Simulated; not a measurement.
The calculation used an electronic-structure code, DFT PBE, scalar-relativistic, plane waves, PAW. Settings: cutoff 420 eV, Γ-centred meshes spaced at most about 0.3 Å⁻¹ (2π included), Gaussian smearing. No spin polarisation.

These are static total energies at zero pressure.

Compare these two cells of MgZn₂O₃, each relaxed at this level.

A.

```yaml
crystal:
  lattice:
    - [-1.63816, 1.63816, 6.85759]
    - [1.63816, -1.63816, 6.85759]
    - [1.63816, 1.63816, -6.85759]
  atoms:
    - { symbol: Mg, position: [0.00000, 0.00000, 0.00000] }
    - { symbol: Zn, position: [0.66613, 0.66613, 0.00000] }
    - { symbol: Zn, position: [0.33387, 0.33387, 0.00000] }
    - { symbol: O, position: [0.75000, 0.25000, 0.50000] }
    - { symbol: O, position: [0.08183, 0.58183, 0.50000] }
    - { symbol: O, position: [0.41817, 0.91817, 0.50000] }
```

B.

```yaml
crystal:
  lattice:
    - [3.29122, 0.00000, 0.00000]
    - [-1.64561, 2.85028, 0.00000]
    - [0.00000, 0.00000, 15.70942]
  atoms:
    - { symbol: Mg, position: [0.33333, 0.66667, 0.99824] }
    - { symbol: Mg, position: [0.66667, 0.33333, 0.49824] }
    - { symbol: Zn, position: [0.33333, 0.66667, 0.66647] }
    - { symbol: Zn, position: [0.66667, 0.33333, 0.83421] }
    - { symbol: Zn, position: [0.66667, 0.33333, 0.16647] }
    - { symbol: Zn, position: [0.33333, 0.66667, 0.33421] }
    - { symbol: O, position: [0.33333, 0.66667, 0.12577] }
    - { symbol: O, position: [0.33333, 0.66667, 0.79450] }
    - { symbol: O, position: [0.66667, 0.33333, 0.96181] }
    - { symbol: O, position: [0.66667, 0.33333, 0.62577] }
    - { symbol: O, position: [0.66667, 0.33333, 0.29450] }
    - { symbol: O, position: [0.33333, 0.66667, 0.46181] }
```

Question: Which is lower in energy, and by how much?

Answer: B is lower, by 11 meV/atom. A has Mg and Zn ordered on zinc blende sites, space group I-4m2 (No. 119), 12.3 Å³/atom and a gap of 1.41 eV on its mesh; B has Mg and Zn ordered on wurtzite sites, space group P6_3mc (No. 186), 12.3 Å³/atom and a gap of 1.35 eV. Counting O atoms around Mg and Zn (those within 1.25 times the shortest such distance or 1.15 times the sum of covalent radii), A and B both have Mg 4, Zn 4. Both come from invented guesses.

Kohn–Sham gaps at this level usually fall short of measured ones. Cells relaxed within their symmetry can be saddle points.

The wurtzite-derived cell B lies below the zinc-blende-derived cell A by only 11 meV/atom, which fits their shared fourfold cation coordination and equal volume per atom. The preference follows that of ZnO itself: in a strongly polar tetrahedral oxide, wurtzite stacking brings some more distant cations and anions closer together and gains electrostatic energy. The difference isn't purely one of stacking, however. In A every oxygen has either four Zn neighbours or two Mg and two Zn, whereas B also contains Mg-rich and Zn-rich mixed environments, so cation order probably contributes too.

The gaps are similar because both cells should have mainly O 2p states at the valence-band edge and Zn 4s character at the conduction-band edge. The slightly smaller gap of B may reflect internal fields between its polar layers, which the nonpolar symmetry of A excludes. The comparison doesn't establish B as the ground state, since neither a rocksalt-type arrangement nor separation into MgO and ZnO was considered.
